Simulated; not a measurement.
## V started on a B site in zincblende BN, 64 atoms, charge −1

Theory: DFT, PBEsol, PAW, plane waves.

Command:

```sh
dft run in.yaml --threads 7 --pin off --max-ram 13300MiB --runs-dir r --events-out ev --progress --plain
```

The input less its lattice and atoms (starting moments on atoms near the defect: 1 μB in all):

```yaml
crystal:
  symmetry: { detect: false }
kpoints:
  mp_grid: { grid: [1, 1, 1], shift: [0.25, 0.25, 0.25] }
hamiltonian:
  xc: pbesol
total_charge: -1
magnetization:
  spin_polarized: true
scf:
  occupations: { method: fermi_dirac, width: 0.01 }
relax:
  f_tol: 0.03
  max_steps: 80
  escape_saddle: false
  adjacent_minimum: "off"
output:
  forces: true
  eigenvalues: true
  populations: true
  charged_corrections: { epsilon: 7.1 }
```

Start:

```xyz
64
Lattice="7.2116 0.0000 0.0000 0.0000 7.2116 0.0000 0.0000 0.0000 7.2116" Properties=species:S:1:pos:R:3 pbc="T T T"
B     7.2098    7.1690    7.2049
B     7.2081    0.0455    3.6106
B     7.1922    3.6098    0.0129
B     0.0096    3.5658    3.5987
B     3.5951    0.0093    7.2105
B     3.6206    0.0128    3.6260
B     3.6039    3.5879    7.2079
B     1.7890    1.8243    0.0090
B     1.7950    1.7842    3.5912
B     1.7992    5.3928    0.0004
B     1.8060    5.4100    3.5988
B     5.4036    1.7900    0.0024
B     5.3735    1.8164    3.6176
B     5.4101    5.4155    0.0037
B     5.3963    5.4290    3.5831
B     1.8212    0.0022    1.7707
B     1.8093    0.0041    5.4039
B     1.7809    3.6617    1.8364
B     1.8004    3.6007    5.4357
B     5.4300    7.1845    1.8092
B     5.4092    0.0119    5.3834
B     5.4485    3.6187    1.7970
B     5.3880    3.6332    5.4055
B     7.2060    1.7638    1.7865
B     0.0104    1.8169    5.4102
B     0.0185    5.4141    1.7912
B     7.1855    5.4433    5.4028
B     3.6303    1.8239    1.8061
B     3.5751    1.7853    5.3841
B     3.6013    5.4265    1.8098
B     3.6074    5.4030    5.4129
V     3.6151    3.6204    3.5748
N     0.8965    0.9137    0.9239
N     0.9338    0.8950    4.5230
N     0.8609    4.4885    0.8664
N     0.9241    4.4965    4.4981
N     4.5101    0.8702    0.9113
N     4.4939    0.8936    4.5262
N     4.4790    4.5263    0.9296
N     4.4985    4.5191    4.5256
N     2.7080    2.6935    0.9020
N     2.6879    2.7134    4.4976
N     2.6878    6.3294    0.9329
N     2.7331    6.2878    4.5226
N     6.2965    2.7324    0.9199
N     6.2890    2.7299    4.4584
N     6.3207    6.3170    0.9131
N     6.3565    6.3076    4.5305
N     2.6994    0.9058    2.7183
N     2.7096    0.9072    6.3539
N     2.7233    4.5330    2.7155
N     2.7264    4.5101    6.2667
N     6.2914    0.8940    2.7381
N     6.3032    0.9055    6.3440
N     6.3450    4.5199    2.7105
N     6.2870    4.5257    6.2951
N     0.9205    2.7222    2.6917
N     0.8878    2.6993    6.3129
N     0.9168    6.3078    2.6854
N     0.8857    6.3254    6.2718
N     4.5210    2.6937    2.7246
N     4.5041    2.7152    6.3195
N     4.4920    6.2994    2.6845
N     4.5159    6.3161    6.3184
```

Steps:

| step | energy less the first (eV) | largest force component (eV/Å) |
| --- | --- | --- |
| start | 0.000 | 11.048 |
| 1 | -6.311 | 4.808 |
| 2 | -8.701 | 0.528 |
| 3 | -8.705 | 0.580 |
| 4 | -8.775 | 0.173 |
| 5 | -8.777 | 0.142 |
| 6 | -8.780 | 0.051 |
| 7 | -8.780 | 0.019 |

A structure on the way, about -8.70 eV from the start:

```
B V N
1.0
     7.21159    0.00000    0.00000
     0.00000    7.21159    0.00000
     0.00000    0.00000    7.21159
B V N
31 1 32
Direct
  0.99952 0.00015 0.00010
  0.00035 0.00022 0.50062
  0.99956 0.50039 0.00015
  0.99964 0.49979 0.50000
  0.49979 0.00040 0.00013
  0.49945 0.99978 0.50040
  0.49925 0.49968 0.00020
  0.24965 0.25040 0.00110
  0.24677 0.24738 0.50208
  0.24917 0.75061 0.99888
  0.24483 0.75452 0.49802
  0.74965 0.25013 0.99915
  0.75459 0.24455 0.49778
  0.74983 0.75083 0.00112
  0.75426 0.75503 0.50293
  0.24951 0.00079 0.24957
  0.24968 0.99950 0.74990
  0.24592 0.50247 0.24610
  0.24584 0.49814 0.75391
  0.75020 0.99877 0.24924
  0.75015 0.00050 0.75021
  0.75420 0.49732 0.24590
  0.75394 0.50276 0.75501
  0.00089 0.25047 0.24951
  0.99889 0.25028 0.74979
  0.99863 0.75069 0.24927
  0.00036 0.75086 0.75004
  0.50190 0.24601 0.24642
  0.49755 0.24641 0.75397
  0.49644 0.75483 0.24529
  0.50164 0.75485 0.75454
  0.50247 0.50172 0.49956
  0.12509 0.12562 0.12508
  0.12143 0.12190 0.62570
  0.12035 0.62601 0.12082
  0.12345 0.62584 0.62562
  0.62563 0.12108 0.12083
  0.62544 0.12411 0.62541
  0.62527 0.62542 0.12449
  0.64815 0.64930 0.64925
  0.37452 0.37581 0.12420
  0.35383 0.35439 0.64604
  0.37412 0.87968 0.12086
  0.37459 0.87684 0.62585
  0.87925 0.37490 0.12112
  0.87635 0.37515 0.62612
  0.87511 0.87560 0.12515
  0.87949 0.88012 0.62569
  0.37537 0.12390 0.37491
  0.37449 0.12197 0.87939
  0.35186 0.64786 0.35259
  0.37474 0.62596 0.87673
  0.87971 0.12125 0.37454
  0.87515 0.12558 0.87519
  0.87585 0.62587 0.37526
  0.87932 0.62609 0.87978
  0.12334 0.37545 0.37485
  0.12121 0.37542 0.87939
  0.12068 0.87975 0.37466
  0.12472 0.87566 0.87522
  0.64721 0.35204 0.35279
  0.62523 0.37537 0.87651
  0.62548 0.87660 0.37517
  0.62510 0.88007 0.87969
```

End:

```xyz
64
Lattice="7.2116 0.0000 0.0000 0.0000 7.2116 0.0000 0.0000 0.0000 7.2116" Properties=species:S:1:pos:R:3 pbc="T T T"
B     7.2085    0.0007    7.2100
B     0.0015    0.0053    3.6058
B     0.0015    3.6082    0.0031
B     7.2058    3.6037    3.6012
B     3.6044    0.0052    0.0032
B     3.5998    7.2098    3.6012
B     3.5997    3.6037    7.2072
B     1.7982    1.8021    0.0016
B     1.7849    1.7889    3.6185
B     1.7961    5.4093    7.2048
B     1.7730    5.4337    3.5745
B     5.4053    1.8001    7.2047
B     5.4296    1.7771    3.5745
B     5.4109    5.4148    0.0067
B     5.4455    5.4495    3.6336
B     1.7984    0.0040    1.7998
B     1.7961    7.2067    5.4069
B     1.7849    3.6208    1.7864
B     1.7724    3.5773    5.4313
B     5.4053    7.2070    1.7976
B     5.4107    0.0095    5.4122
B     5.4296    3.5774    1.7740
B     5.4454    3.6360    5.4468
B     0.0001    1.8022    1.7998
B     7.2029    1.8000    5.4069
B     7.2030    5.4093    1.7976
B     0.0055    5.4147    5.4123
B     3.6167    1.7893    1.7864
B     3.5732    1.7763    5.4315
B     3.5737    5.4335    1.7742
B     3.6321    5.4494    5.4469
V     3.6455    3.6492    3.6485
N     0.9004    0.9043    0.9019
N     0.8767    0.8805    4.5071
N     0.8766    4.5095    0.8783
N     0.8978    4.5073    4.5047
N     4.5056    0.8805    0.8784
N     4.5033    0.9016    4.5048
N     4.5034    4.5074    0.8991
N     4.6967    4.7007    4.6985
N     2.7036    2.7076    0.8929
N     2.5509    2.5549    4.6479
N     2.6999    6.3369    0.8765
N     2.7063    6.3126    4.5076
N     6.3331    2.7039    0.8764
N     6.3087    2.7103    4.5075
N     6.3093    6.3132    0.9028
N     6.3438    6.3476    4.5110
N     2.7037    0.8954    2.7053
N     2.7000    0.8783    6.3348
N     2.5520    4.6490    2.5528
N     2.7062    4.5103    6.3104
N     6.3330    0.8786    2.7015
N     6.3092    0.9053    6.3108
N     6.3088    4.5103    2.7078
N     6.3439    4.5134    6.3453
N     0.8915    2.7077    2.7052
N     0.8744    2.7039    6.3347
N     0.8749    6.3369    2.7013
N     0.9013    6.3132    6.3107
N     4.6454    2.5559    2.5525
N     4.5062    2.7102    6.3106
N     4.5062    6.3126    2.7078
N     4.5094    6.3478    6.3452
```

Self-consistency was reached.

Time: 59 s of wall time on 7 threads of a Neoverse-V2 processor, on a host shared with other runs; peak host memory 1.5 GiB.

Q: How much energy did the relaxation gain, and which atom moved most?

A: 8.78 eV in 7 steps, from a start with small random displacements; atom 40 (N) moved 0.32 Å, the median atom 0.04 Å (drift of the whole cell removed).

The moment started at 1 μB and ended at 3.0 μB; no other spin state is shown. The one k point has no symmetry partners, which can distort the end along one axis.
